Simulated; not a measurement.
A crystal relaxed with r2SCAN has space group I4_1/amd:1 (No. 141) and a = 4.129 Å, c = 8.281 Å.

```json
{"atom": "Xx", "site": "4a", "x": "0.0000", "y": "0.5000", "z": "0.2500"}
{"atom": "N", "site": "8e", "x": "0.0000", "y": "0.5000", "z": "0.0060"}
{"atom": "Ga", "site": "4b", "x": "0.5000", "y": "0.0000", "z": "0.2500"}
```

With r2SCAN the valence top lies at k = (-0.159, -0.159, -0.367) and the conduction bottom at Γ, 2.73 eV higher; the smallest vertical gap, at Γ, is 2.92 eV. The HSE06 gap is indirect, 3.47 eV (k = (-0.159, -0.159, -0.367) to Γ), below the direct gap of 3.66 eV at Γ. The PBE0 gap is indirect, 4.18 eV (k = (-0.159, -0.159, -0.367) to Γ), below the direct gap of 4.38 eV at Γ. Meshes: r2SCAN 8×8×8, HSE06 6×6×6, PBE0 6×6×6. r2SCAN's ε∞ is 5.9 along x and y, 5.7 along z.

**Question.** Which element is Xx?
A. Al
B. In
C. Tl
D. B

**Answer.** A. Xx is Al: AlGaN2, ordered on the rocksalt lattice (I4_1/amd) with 8 atoms a cell. Al has 6 N at 2.02–2.07 Å; N has 3 Al at 2.02–2.07 Å and 3 Ga at 2.07–2.12 Å; Ga has 6 N at 2.07–2.12 Å.

No spin polarisation and no zero-point or thermal motion; the cell was built from a prototype and may be hypothetical.

Spin-orbit coupling is left out.

Where an edge lies off the special points, it is a point of the mesh or the k point where a search put PBE's edge or least direct gap, reused for the other functionals, whose own edges may lie a little apart.

Coordinates of k points refer to the reciprocal vectors of the primitive cell of the runs.

For a response run the program warns that the ground state's bands aren't all converged, so ε∞ carries an extra error.

Run times: 7 timed runs behind this (inputs of 8 atoms) took 5 to 86 s of wall time each (median 35 s), on 2 threads of AMD EPYC 7R13 (Zen 3), plus one NVIDIA H100 GPU for 3 of the runs. For example: PBE band structure, 5 s on 2 threads; PBE relaxation, 29 s on 2 threads; r2SCAN relaxation, 35 s on 2 threads; PBE0 single point, 79 s on one NVIDIA H100 GPU, with 2 threads. The times give a sense of scale, and aren't a controlled comparison. The hosts were shared, and the program was a development build.
